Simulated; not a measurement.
# Pressure against volume in Al₄Ni₃Pd

The cell was found from a structure generator's guess, not taken from experiment.

These are results of DFT PBE, scalar-relativistic, plane waves, PAW, not measurements. Cutoff 420 eV, Γ-centred 12×12×4 mesh (8-atom cell), Gaussian smearing of 0.10 eV, no spin polarisation.

```
CELL_PARAMETERS angstrom
2.92566 0.00000 0.00000
0.00000 2.92566 0.00000
0.00000 0.00000 11.89746
ATOMIC_POSITIONS crystal
Al 0.00000 0.00000 0.85977
Al 0.00000 0.00000 0.14023
Al 0.00000 0.00000 0.37990
Al 0.00000 0.00000 0.62010
Ni 0.50000 0.50000 0.26026
Ni 0.50000 0.50000 0.50000
Ni 0.50000 0.50000 0.73974
Pd 0.50000 0.50000 0.00000
```

The cell was set to several volumes, with shape and atoms relaxed at each where symmetry leaves them free. Pressure is positive in compression, and energies count from the lowest row. No row has a gap on its mesh.

| row | V (Å³/atom) | P (GPa) | ΔE (meV/atom) |
| --- | --- | --- | --- |
| 1 | 11.202 | 26.82 | 114.1 |
| 2 | 11.584 | 18.39 | 60.5 |
| 3 | 11.966 | ? | ? |
| 4 | 12.348 | 5.18 | 6.0 |
| 5 | 12.730 | 0.03 | 0.0 |
| 6 | 13.111 | -4.34 | 5.3 |
| 7 | 13.493 | -8.06 | 20.2 |
| 8 | 14.002 | -12.14 | 52.5 |

**Question.** Find B = −V·ΔP/ΔV from rows 4 and 6 and from rows 1 and 2, and from the two its slope B′ and its value B0 at zero pressure.

**Answer.** Rows 4 and 6 give −(12.348 + 13.111)/2 × (-4.34 − (5.18))/(13.111 − 12.348) = 158.8 GPa at a mean pressure of 0.42 GPa. Rows 1 and 2 give −(11.202 + 11.584)/2 × (18.39 − (26.82))/(11.584 − 11.202) = 251.4 GPa at a mean pressure of 22.61 GPa. So B′ = (251.4 − 158.8)/(22.61 − (0.42)) = 4.17 and B0 = 158.8 − 4.17 × (0.42) = 157.0 GPa. A third-order Birch–Murnaghan fit to all the energies gives B0 = 157.8 GPa and B′ = 4.4.

**Question.** Estimate the pressure and energy of row 3.

**Answer.** From row 5, V0 = 12.730 × (1 + (0.03)/157.0) = 12.732 Å³/atom. Murnaghan's form P = (B0/B′)·[(V0/V)^B′ − 1] gives (157.0/4.17) × [(12.732/11.966)^4.17 − 1] = 11.12 GPa; the computed pressure is 11.25 GPa, so the estimate is off by -0.13 GPa. The work of compression from row 4, with the mean of the two pressures, gives ΔE = 6.0 + (11.12 + 5.18)/2 × (12.348 − 11.966)/160.2 × 1000 = 25.4 meV/atom (1 eV/Å³ = 160.2 GPa); the computed value is 25.4 meV/atom.

Trial moments died out on the coarse mesh, so the last step has no spin; another magnetic start might hold. All volumes keep the k mesh of the relaxed cell. Symmetry constrained the relaxation, so the result can be a saddle point.

Wall times with 8 atoms in the input, where recorded: PBE single point, 22 s; PBE fixed-volume relaxation (7 runs), 33 to 95 s each; PBE cell relaxation, 1.7 min. They ran on one thread of Intel Xeon Platinum 8488C (Sapphire Rapids). Launch command: `dft run input.yaml --threads 1 --pin off --max-ram 2560MiB --backend cpu --events-out ev --progress --plain --runs-dir out`. The times give a sense of scale, and aren't a controlled comparison. The hosts were shared, and the program was a development build.
